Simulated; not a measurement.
KSbO3: relaxation

The command:

```bash
dft run input.yaml --threads 2 --pin off --max-ram 2560MiB --backend cpu --events-out ev --progress --plain --runs-dir out
```

Input:

```yaml
crystal:
  lattice:
    - [2.80703, 4.861919, 0.0]
    - [-2.80703, 4.861919, 0.0]
    - [0.0, -3.241276, 5.624302]
  atoms:
    - { symbol: K, position: [0.6391, 0.6391, 0.9173] }
    - { symbol: K, position: [0.3609, 0.3609, 0.0827] }
    - { symbol: Sb, position: [0.83904, 0.83904, 0.51712] }
    - { symbol: Sb, position: [0.16096, 0.16096, 0.48288] }
    - { symbol: O, position: [0.8099, 0.0413, 0.2914] }
    - { symbol: O, position: [0.4402, 0.8099, 0.2914] }
    - { symbol: O, position: [0.0413, 0.4402, 0.2914] }
    - { symbol: O, position: [0.1901, 0.9587, 0.7086] }
    - { symbol: O, position: [0.5598, 0.1901, 0.7086] }
    - { symbol: O, position: [0.9587, 0.5598, 0.7086] }
  symmetry: { tolerance: 0.0003 }
kpoints:
  mp_grid: { grid: [4, 4, 4], shift: [0, 0, 0] }
magnetization:
  spin_polarized: false
scf:
  occupations: { method: fermi_dirac }
  lower_state_search: "off"
hamiltonian:
  pseudopotentials: { kind: paw }
  xc: pbe
basis:
  ecutwfc: 420
  fft_grid_basis: typed
relax:
  max_steps: 40
  cell: { p_target: 0.0 }
  f_tol: 0.03
output:
  forces: true
  stress: true
  eigenvalues: true
  bader: true
  populations: true
  elf: true
  write_potential: true
  volumetric_format: npy
  dos:
    e_range: [-12, 8]
    de: 0.05
    projected: { site_lists: { K: [K], O: [O], Sb: [Sb] } }
  write_density: true
checkpoint:
  read: saved_state
```

Origin of the cell: a known structure type with other elements, at an estimated volume, so it need not be a known compound.

The smearing width isn't typed, so it takes its default of 0.1 eV.

The saved state is a converged single point of the same cell.

Steps («new basis» is an SCF on plane waves selected anew at the same cell):

```
step  ΔF (meV/atom)  max force component (eV/Å)  P (GPa)  volume (Å³)  SCF iterations   step was
   1            0.0                       1.353    -3.21       153.52               5   accepted
   2          -75.6                       0.206    -0.97       159.01               6   accepted
   3          -84.4                       0.177     0.94       157.60               6   accepted
   4          -86.9                       0.212     0.25       158.38               6   accepted
   5          -87.4                       0.030    -0.06       159.02               6   accepted
   6          -87.4                       0.004     0.02       158.89               6   accepted
   7          -93.2                       0.005     0.49       158.89               7  new basis
   8          -93.6                       0.003     0.11       160.56               5   accepted
   9          -93.5                       0.001    -0.01       161.01               5   accepted
  10          -94.3                       0.001     0.01       161.01               6  new basis
  11          -94.3                       0.001     0.01       161.15               5   accepted
  12          -94.3                       0.001     0.01       161.15               5  new basis
```

Before:

Space group R-3 (No. 148); the run's cell has a = 5.614 Å, b = 5.614 Å, c = 6.491 Å, α = 115.62°, β = 115.62°, γ = 60.00°. Shortest distances: O–Sb 2.09 Å, K–O 2.46 Å, O–O 2.68 Å, Sb–Sb 3.25 Å, K–K 3.37 Å, K–Sb 3.37 Å.

The relaxed structure.

Space group R-3 (No. 148); the run's cell has a = 5.480 Å, b = 5.480 Å, c = 6.957 Å, α = 113.20°, β = 113.20°, γ = 60.00°. Shortest distances: O–Sb 2.03 Å, O–O 2.57 Å, K–O 2.61 Å, Sb–Sb 3.17 Å, K–K 3.33 Å.

```
CELL_PARAMETERS angstrom
2.74023 4.74621 0.00000
-2.74023 4.74621 0.00000
0.00000 -3.16414 6.19532
ATOMIC_POSITIONS crystal
K 0.63917 0.63917 0.91750
K 0.36083 0.36083 0.08250
Sb 0.83594 0.83594 0.50782
Sb 0.16406 0.16406 0.49218
O 0.83480 0.03539 0.31270
O 0.44250 0.83480 0.31270
O 0.03539 0.44250 0.31270
O 0.16520 0.96461 0.68730
O 0.55750 0.16520 0.68730
O 0.96461 0.55750 0.68730
```

```yaml
Free_energy_lowered_by: 94.3 meV/atom
Volume_change: 4.97 %
Final_pressure: 0.01 GPa
Relaxation_steps_listed: 12
Formation_energy_elements_under_the_same_functional_gases_as_molecules_uncorrected: -1.585 eV/atom
```

Caveats: no spin-orbit coupling, though heavy elements are present; the relaxation held the start's symmetry, so the end may be a saddle point.

It ran for 78 s on 2 threads of Arm Neoverse V2, with other jobs on the host, peak memory 0.5 GiB, from a saved density.
